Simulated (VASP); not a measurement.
# ZnS: self-consistent run

ZnS, P3m1 (no. 156), 4 atoms in the cell. RPBE; PAW potentials Zn, S (PBE set).

The cell is changed on purpose: last atom moved by 0.08 Å along z, cell strained by +1.5% along z.

What the run is for: stress.

## Input

INCAR:
```
SYSTEM = ZnS
GGA = RP ; ISMEAR = 0
SIGMA = 0.03 ; LWAVE = .False.
LCHARG = .False. ; ISIF = 2
PREC = Accurate ; LASPH = .True.
LREAL = .False. ; ALGO = Normal
EDIFF = 1E-8 ; NELM = 120
GGA_COMPAT = .False. ; ENCUT = 720
EFERMI = MIDGAP ; NBANDS = 42
ADDGRID = .False.
```

KPOINTS:
```
Automatic mesh
0
Gamma
  13 13 7
  0 0 0
```

POSCAR:
```
ZnS
1.0
    3.8110000000      0.0000000000      0.0000000000
   -1.9055000000      3.3004228138      0.0000000000
    0.0000000000      0.0000000000      6.3275100000
Zn S
2 2
Direct
    0.6666666700      0.3333333300      0.5000000000
    0.3333333300      0.6666666700      0.0000000000
    0.6666666700      0.3333333300      0.8850000000
    0.3333333300      0.6666666700      0.3978328500
```

Commands:
```
cat potpaw_PBE.64/Zn/POTCAR potpaw_PBE.64/S/POTCAR > POTCAR
mpirun -np 1 vasp_std > vasp.out
```

## Result

- Pressure (GPa): 4.40
- Gap on the mesh (eV): 2.367
- Fermi level (eV): 3.312

Levels at the zone centre (eV from the valence top there):

| 1 | 2 | 3 |
|---|---|---|
| 0.000 | 0.000 | 2.367 |

The largest force is 0.899 eV/A.

VASP 6.6.1 took 426 s on 1 core (Intel Xeon 6975P-C (Granite Rapids)), a shared host.
